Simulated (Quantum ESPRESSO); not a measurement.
## Grüneisen parameters and expansion of ZnO (P6_3mc)

Aim: how the vibrations of ZnO shift with volume, and the expansion that follows.

Method: DFT PBE, scalar-relativistic, plane waves, GBRV ultrasoft pseudopotentials, in Quantum ESPRESSO 7.5.

### 1. Starting point

It takes space group P6_3mc (No. 186, hexagonal). The conventional cell has a = 3.249 Å, b = 3.249 Å, c = 5.206 Å, α = 90.00°, β = 90.00°, γ = 120.00°. Zn has 4 O at 1.97 to 1.98 Å nearest. Nearest to O lie 4 Zn at 1.97 to 1.98 Å. Farther neighbours and most contacts between anions are not listed.

### 2. Probe on a coarse mesh

A cheap single point shows whether the cell is a metal or an insulator and how far it is from rest; that sets the k-mesh and the occupations of what follows.

Input file probe.in:

```
&control
   calculation = 'scf'
   prefix = 'x'
   outdir = './tmp'
   pseudo_dir = './pseudo'
   tprnfor = .true.
   tstress = .true.
   verbosity = 'high'
/
&system
   ibrav = 0
   nat = 4
   ntyp = 2
   ecutwfc = 45.0
   ecutrho = 270.0
   occupations = 'smearing'
   smearing = 'gaussian'
   degauss = 0.01
/
&electrons
   conv_thr = 1.0d-07
   mixing_beta = 0.7
   electron_maxstep = 100
/
ATOMIC_SPECIES
 Zn     65.3800  Zn.upf
 O      15.9990  O.upf
CELL_PARAMETERS angstrom
     3.249308000    0.000000000    0.000000000
    -1.624654000    2.813983273    0.000000000
     0.000000000    0.000000000    5.205709000
ATOMIC_POSITIONS crystal
 Zn     0.333333333   0.666666667   0.500000000
 Zn     0.666666667   0.333333333   0.000000000
 O      0.666666667   0.333333333   0.379010000
 O      0.333333333   0.666666667   0.879010000
K_POINTS automatic
 6 6 4 0 0 0
```

Started as:

```bash
$ OMP_NUM_THREADS=1 mpirun -n 8 pw.x -nk 8 -in probe.in > probe.out
```

What it wrote:

```text
Program PWSCF v.7.5

     This program is part of the open-source Quantum ESPRESSO suite
     for quantum simulation of materials; please cite
         "P. Giannozzi et al., J. Phys.:Condens. Matter 21 395502 (2009);
         "P. Giannozzi et al., J. Phys.:Condens. Matter 29 465901 (2017);
         "P. Giannozzi et al., J. Chem. Phys. 152 154105 (2020);
     in publications or presentations arising from this work. More details at

     Message from routine setup:
     using ibrav=0 with symmetry is DISCOURAGED, use correct ibrav instead

     G-vector sticks info
     --------------------
     sticks:   dense  smooth     PW     G-vecs:    dense   smooth      PW
     Sum         703     463    151                24045    13093    2297

     Using Slab Decomposition

     bravais-lattice index     =            0
     lattice parameter (alat)  =       6.1403  a.u.
     unit-cell volume          =     321.2099 (a.u.)^3
     number of atoms/cell      =            4
     number of atomic types    =            2
     number of electrons       =        52.00
     number of Kohn-Sham states=           31
     kinetic-energy cutoff     =      45.0000  Ry
     charge density cutoff     =     270.0000  Ry
     scf convergence threshold =      1.0E-07
     mixing beta               =       0.7000
     number of iterations used =            8  plain     mixing
     Exchange-correlation= SLA  PW   PBE  PBE
                           (   1   4   3   4   0   0   0)

     celldm(1)=   6.140302  celldm(2)=   0.000000  celldm(3)=   0.000000
     celldm(4)=   0.000000  celldm(5)=   0.000000  celldm(6)=   0.000000

     crystal axes: (cart. coord. in units of alat)
               a(1) = (   1.000000   0.000000   0.000000 )
               a(2) = (  -0.500000   0.866025   0.000000 )
               a(3) = (   0.000000   0.000000   1.602098 )

     reciprocal axes: (cart. coord. in units 2 pi/alat)
               b(1) = (  1.000000  0.577350 -0.000000 )
               b(2) = (  0.000000  1.154701  0.000000 )
               b(3) = (  0.000000 -0.000000  0.624182 )

     PseudoPot. # 1 for Zn read from file:
     ./pseudo/Zn.upf
     Pseudo is Ultrasoft, Zval = 20.0
     Using radial grid of  943 points,  6 beta functions with:
                l(1) =   0
                l(2) =   0
                l(3) =   1
                l(4) =   1
                l(5) =   2
                l(6) =   2
     Q(r) pseudized with  8 coefficients,  rinner =    1.100   1.100   1.100
                                                       1.100   1.100

     PseudoPot. # 2 for O  read from file:
     ./pseudo/O.upf
     Pseudo is Ultrasoft + core correction, Zval =  6.0
     Using radial grid of  737 points,  5 beta functions with:
                l(1) =   0
                l(2) =   0
                l(3) =   1
                l(4) =   1
                l(5) =   2
     Q(r) pseudized with  8 coefficients,  rinner =    0.900   0.900   0.900
                                                       0.900   0.900

     atomic species   valence    mass     pseudopotential
     Zn               20.00    65.38000     Zn( 1.00)
     O                 6.00    15.99900     O ( 1.00)

     12 Sym. Ops. (no inversion) found ( 6 have fractional translation)

                                    s                        frac. trans.

      isym =  1     identity

 cryst.   s( 1) = (     1          0          0      )
                  (     0          1          0      )
                  (     0          0          1      )

 cart.    s( 1) = (  1.0000000  0.0000000  0.0000000 )
                  (  0.0000000  1.0000000  0.0000000 )
                  (  0.0000000  0.0000000  1.0000000 )

      isym =  2     180 deg rotation - cart. axis [0,0,1]

 cryst.   s( 2) = (    -1          0          0      )    f =(  0.0000000 )
                  (     0         -1          0      )       (  0.0000000 )
                  (     0          0          1      )       (  0.5000000 )

 cart.    s( 2) = ( -1.0000000  0.0000000  0.0000000 )    f =(  0.0000000 )
                  (  0.0000000 -1.0000000  0.0000000 )       (  0.0000000 )
                  (  0.0000000  0.0000000  1.0000000 )       (  0.8010489 )

      isym =  3      60 deg rotation - cryst. axis [0,0,1]

 cryst.   s( 3) = (     1          1          0      )    f =(  0.0000000 )
                  (    -1          0          0      )       (  0.0000000 )
                  (     0          0          1      )       (  0.5000000 )

 cart.    s( 3) = (  0.5000000 -0.8660254  0.0000000 )    f =(  0.0000000 )
                  (  0.8660254  0.5000000  0.0000000 )       (  0.0000000 )
                  (  0.0000000  0.0000000  1.0000000 )       (  0.8010489 )

      isym =  4      60 deg rotation - cryst. axis [0,0,-1]

 cryst.   s( 4) = (     0         -1          0      )    f =(  0.0000000 )
                  (     1          1          0      )       ( -0.0000000 )
                  (     0          0          1      )       (  0.5000000 )

 cart.    s( 4) = (  0.5000000  0.8660254  0.0000000 )    f =(  0.0000000 )
                  ( -0.8660254  0.5000000  0.0000000 )       ( -0.0000000 )
                  (  0.0000000  0.0000000  1.0000000 )       (  0.8010489 )

      isym =  5     120 deg rotation - cryst. axis [0,0,1]

 cryst.   s( 5) = (     0          1          0      )
                  (    -1         -1          0      )
                  (     0          0          1      )

 cart.    s( 5) = ( -0.5000000 -0.8660254  0.0000000 )
                  (  0.8660254 -0.5000000  0.0000000 )
                  (  0.0000000  0.0000000  1.0000000 )

      isym =  6     120 deg rotation - cryst. axis [0,0,-1]

 cryst.   s( 6) = (    -1         -1          0      )
                  (     1          0          0      )
                  (     0          0          1      )

 cart.    s( 6) = ( -0.5000000  0.8660254  0.0000000 )
                  ( -0.8660254 -0.5000000  0.0000000 )
                  (  0.0000000  0.0000000  1.0000000 )

      isym =  7     inv. 180 deg rotation - cart. axis [0,1,0]

 cryst.   s( 7) = (     1          0          0      )    f =(  0.0000000 )
                  (    -1         -1          0      )       (  0.0000000 )
                  (     0          0          1      )       (  0.5000000 )

 cart.    s( 7) = (  1.0000000  0.0000000  0.0000000 )    f =(  0.0000000 )
                  (  0.0000000 -1.0000000  0.0000000 )       (  0.0000000 )
                  (  0.0000000  0.0000000  1.0000000 )       (  0.8010489 )

      isym =  8     inv. 180 deg rotation - cart. axis [1,0,0]

[...]
-114.6104-114.6104 -68.8089 -68.8089 -68.8068 -68.8068 -68.8062 -68.8062
[...]
occupation numbers
[...]
k = 0.1667 0.4811 0.0000 (  1646 PWs)   bands (ev):

  -114.6104-114.6103 -68.8093 -68.8083 -68.8077 -68.8074 -68.8070 -68.8063
[...]
occupation numbers
[...]
k = 0.1667 0.4811 0.1560 (  1629 PWs)   bands (ev):

  -114.6104-114.6103 -68.8092 -68.8086 -68.8074 -68.8072 -68.8068 -68.8063
[...]
occupation numbers
[...]
k = 0.1667 0.4811-0.3121 (  1626 PWs)   bands (ev):

  -114.6103-114.6103 -68.8091 -68.8091 -68.8072 -68.8072 -68.8065 -68.8065
[...]
7.5440   7.5440  15.1143  15.1143  17.4493  17.4493  19.1132

     occupation numbers
[...]
1.0000   1.0000   0.0000   0.0000   0.0000   0.0000   0.0000

          k = 0.3333 0.5774 0.0000 (  1632 PWs)   bands (ev):

  -114.6103-114.6103 -68.8087 -68.8087 -68.8075 -68.8073 -68.8073 -68.8066
[...]
6.8973   7.1066  16.5165  16.5165  16.5306  16.9739  19.6645

     occupation numbers
[...]
1.0000   1.0000   0.0000   0.0000   0.0000   0.0000   0.0000

          k = 0.3333 0.5774 0.1560 (  1638 PWs)   bands (ev):

  -114.6103-114.6103 -68.8090 -68.8090 -68.8074 -68.8071 -68.8071 -68.8068
[...]
7.2482   7.2482  16.6163  16.6163  16.6504  16.9467  18.5929

     occupation numbers
     1.0000   1.0000   1.0000   1.0000   1.0000   1.0000   1.0000   1.0000
     1.0000   1.0000   1.0000   1.0000   1.0000   1.0000   1.0000   1.0000
     1.0000   1.0000   1.0000   1.0000   1.0000   1.0000   1.0000   1.0000
     1.0000   1.0000   0.0000   0.0000   0.0000   0.0000   0.0000

          k = 0.3333 0.5774-0.3121 (  1620 PWs)   bands (ev):

  -114.6103-114.6103 -68.8090 -68.8090 -68.8071 -68.8071 -68.8069 -68.8069
    -8.3574  -8.3574   3.0748   3.0748   3.3213   3.3213   3.8626   3.8626
     4.2866   4.2866   4.8068   4.8068   5.1081   5.1081   6.1337   6.1337
     7.5834   7.5834  16.8419  16.8419  16.8625  16.8625  17.6461

     occupation numbers
     1.0000   1.0000   1.0000   1.0000   1.0000   1.0000   1.0000   1.0000
     1.0000   1.0000   1.0000   1.0000   1.0000   1.0000   1.0000   1.0000
     1.0000   1.0000   1.0000   1.0000   1.0000   1.0000   1.0000   1.0000
     1.0000   1.0000   0.0000   0.0000   0.0000   0.0000   0.0000

     the Fermi energy is     9.2316 ev

!    total energy              =    -987.82908279 Ry
     estimated scf accuracy    <          4.6E-09 Ry
     smearing contrib. (-TS)   =      -0.00000001 Ry
     internal energy E=F+TS    =    -987.82908278 Ry

     The total energy is F=E-TS. E is the sum of the following terms:
     one-electron contribution =    -806.03523020 Ry
     hartree contribution      =     424.88331215 Ry
     xc contribution           =     -99.25103004 Ry
     ewald contribution        =    -507.42613470 Ry

     convergence has been achieved in   8 iterations

     Forces acting on atoms (cartesian axes, Ry/au):

     atom    1 type  1   force =     0.00000000    0.00000000   -0.00282331
     atom    2 type  1   force =     0.00000000    0.00000000   -0.00282331
     atom    3 type  2   force =     0.00000000    0.00000000    0.00282331
     atom    4 type  2   force =     0.00000000    0.00000000    0.00282331
     The non-local contrib.  to forces
     atom    1 type  1   force =    -0.00000000    0.00000000   -0.04857147
     atom    2 type  1   force =     0.00000000   -0.00000000   -0.04857147
     atom    3 type  2   force =     0.00000000   -0.00000000   -0.01109440
     atom    4 type  2   force =     0.00000000   -0.00000000   -0.01109440
     The ionic contribution  to forces
     atom    1 type  1   force =     0.00000006   -0.00000003   -0.16216408
     atom    2 type  1   force =    -0.00000006    0.00000003   -0.16216408
     atom    3 type  2   force =    -0.00000005    0.00000003    0.16216408
     atom    4 type  2   force =     0.00000005   -0.00000003    0.16216408
     The local contribution  to forces
     atom    1 type  1   force =     0.00000097   -0.00000056    0.20792718
     atom    2 type  1   force =    -0.00000291    0.00000168    0.20792712
     atom    3 type  2   force =    -0.00000015    0.00000009   -0.14827700
     atom    4 type  2   force =     0.00000005   -0.00000003   -0.14827709
     The core correction contribution to forces
[...]
The Hubbard contrib.    to forces
     atom    1 type  1   force =     0.00000000    0.00000000    0.00000000
     atom    2 type  1   force =     0.00000000    0.00000000    0.00000000
     atom    3 type  2   force =     0.00000000    0.00000000    0.00000000
     atom    4 type  2   force =     0.00000000    0.00000000    0.00000000
     The SCF correction term to forces
     atom    1 type  1   force =    -0.00000000    0.00000000   -0.00001306
     atom    2 type  1   force =     0.00000000   -0.00000000   -0.00001306
     atom    3 type  2   force =     0.00000000   -0.00000000    0.00000242
     atom    4 type  2   force =    -0.00000000    0.00000000    0.00000242

     Total force =     0.005647     Total SCF correction =     0.000019

     Computing stress (Cartesian axis) and pressure

          total   stress  (Ry/bohr**3)                   (kbar)     P=       49.76
   0.00029995  -0.00000000   0.00000000           44.12       -0.00        0.00
   0.00000000   0.00029995   0.00000000            0.00       44.12        0.00
   0.00000000   0.00000000   0.00041480            0.00        0.00       61.02

     kinetic stress (kbar)  33646.51     -0.00      0.00
                                0.00  33646.51     -0.00
                                0.00     -0.00  33675.46

     local   stress (kbar)  -2760.11     -0.00      0.00
                               -0.00  -2760.11     -0.00
                                0.00     -0.00  -8813.16

     nonloc. stress (kbar)  -1708.47      0.00     -0.00
                                0.00  -1708.47      0.00
                                0.00      0.00  -1713.87

     hartree stress (kbar)  63943.19     -0.00     -0.00
                               -0.00  63943.19     -0.00
                               -0.00     -0.00  66698.22

     exc-cor stress (kbar) -14269.59      0.00      0.00
                                0.00 -14269.59     -0.00
                                0.00     -0.00 -14268.89

     corecor stress (kbar)   -248.19     -0.00     -0.00
                               -0.00   -248.19      0.00
                               -0.00      0.00   -248.25

     ewald   stress (kbar) -78559.21      0.00     -0.00
                                0.00 -78559.21      0.00
                               -0.00      0.00 -75268.47

     hubbard stress (kbar)      0.00      0.00      0.00
                                0.00      0.00      0.00
                                0.00      0.00      0.00

     DFT-D   stress (kbar)      0.00      0.00      0.00
[...]
XDM     stress (kbar)      0.00      0.00      0.00
[...]
dft-nl  stress (kbar)      0.00      0.00      0.00
                                0.00      0.00      0.00
                                0.00      0.00      0.00

     TS-vdW  stress (kbar)      0.00      0.00      0.00
                                0.00      0.00      0.00
                                0.00      0.00      0.00

     MDB     stress (kbar)      0.00      0.00      0.00
                                0.00      0.00      0.00
                                0.00      0.00      0.00

     3D-RISM stress (kbar)      0.00      0.00      0.00
                                0.00      0.00      0.00
                                0.00      0.00      0.00

     Writing all to output data dir ./tmp/x.save/ :
     XML data file, charge density, pseudopotentials, collected wavefunctions

   JOB DONE.
```

It took 3.9 s on 8 MPI ranks of Arm Neoverse V1, shared host.

A gap read on the k-mesh alone can miss the band edges.

This step gave:

```yaml
volume_per_atom: 11.90 Å³
pressure: 4.975 GPa
gap_on_the_k_mesh: 0.8227 eV
```

Force by atom:

| atom | x (eV/Å) | y (eV/Å) | z (eV/Å) | size |
| --- | --- | --- | --- | --- |
| Zn1 | 0.0000 | 0.0000 | -0.0726 | 0.0726 |
| Zn2 | 0.0000 | 0.0000 | -0.0726 | 0.0726 |
| O3 | 0.0000 | 0.0000 | 0.0726 | 0.0726 |
| O4 | 0.0000 | 0.0000 | 0.0726 | 0.0726 |

The start is under 5.0 GPa at this level and looks like an insulator or semiconductor on this mesh.

[end of part 1 of 9]

[Logs are printed without paths, hosts, clocks, repeated set-up lines and the standing remarks that a program may print on its own settings, such as how far it seeks lower states.]

[Hosts, paths, dates, database ids (printed as entryN), source tags and the programs' standing remarks are cut or masked in the printed files.]

[A step with changed settings may run another functional than the one named; its input shows which.]

[Of the runs on displaced cells, only some may be shown.]
